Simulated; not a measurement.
BeBr2, 3R-MoS2 type, relaxed with r2SCAN+rVV10, was run under altered settings. All numbers are computed, without spin polarisation but where a row says otherwise.

```
Be Br
1.0
     1.71520    0.99027    6.44253
    -1.71520    0.99027    6.44253
     0.00000   -1.98054    6.44253
Be Br
1 2
Direct
  0.00000 0.00000 0.00000
  0.41251 0.41251 0.41251
  0.25415 0.25415 0.25415
```

The base run's other keys:
```yaml
kpoints:
  mp_grid: { grid: [4, 4, 4] }
hamiltonian:
  xc: hse06
scf:
  occupations: { method: fixed }
  n_extra_bands: 4
```

It takes 16 iterations with 1287 plane waves at 420 eV and 13 k points, and leaves a mean stress of +0.53 GPa. The gap over this mesh is 4.008 eV.

Outcomes, with energy and stress as changes against the base:
```csv
setting,outcome,ΔF (meV/atom),Δ mean stress (GPa),gap on the mesh (eV),iterations
"PBE hybrid, exx coeff 0.35, omega 0.2078 1/Å",converged,–,-0.4,4.420,17
scf.exx.max_outer_iter: 1,refused,–,–,–,–
"PBE hybrid, exx coeff 1.0, omega 0.5 1/Å",converged,–,-1.9,4.980,25
"PBE hybrid, exx coeff -0.2, unscreened",refused,–,–,–,–
"kpoints.mp_grid.grid: [2, 4, 6]","converged, warned",-12.5,-0.3,4.004,15
```
A dash marks a value that wasn't obtained or can't be compared. Stress is positive in compression. Its mean hides that meshes of lower symmetry stress the axes unequally.

- PBE hybrid, exx coeff 0.35, omega 0.2078 1/Å. That is 35 % exact exchange, screened with ω = 0.2078 1/Å, against HSE06's 25 % screened at 0.208 1/Å. The mean stress moves by -0.4 GPa and the gap on the mesh by +0.412 eV (to 4.420). Totals of different functionals aren't comparable.
- scf.exx.max_outer_iter: 1. The input is refused before any iteration. Error: invalid value for `scf.exx.max_outer_iter`: an exchange loop that starts behind the semilocal warm-up accepts no state before cycle 2, and this deck runs one: type 2 or more, or drop the key
- PBE hybrid, exx coeff 1.0, omega 0.5 1/Å. That is 100 % exact exchange, screened with ω = 0.5 1/Å, against HSE06's 25 % screened at 0.208 1/Å. The mean stress moves by -1.9 GPa and the gap on the mesh by +0.972 eV (to 4.980). Totals of different functionals aren't comparable.
- PBE hybrid, exx coeff -0.2, unscreened. The program doesn't start. Error: invalid value for `hamiltonian.xc.exx.coeff`: must be finite and in (0, 1]; got -0.2
- kpoints.mp_grid.grid: [2, 4, 6]. The free energy moves by -12.5 meV an atom, the mean stress by -0.3 GPa and the gap on the mesh by -0.004 eV (to 4.004). The mesh breaks the crystal's symmetry, so the stress, and any force that symmetry no longer fixes, lose it too. The mesh is too coarse. Warned: symmetry narrowed by mesh.

Spin-orbit coupling is left out.

The stress of a hybrid is loosely converged in these runs.

The meshes of the hybrids are coarse, so their gaps aren't converged to the digits shown.
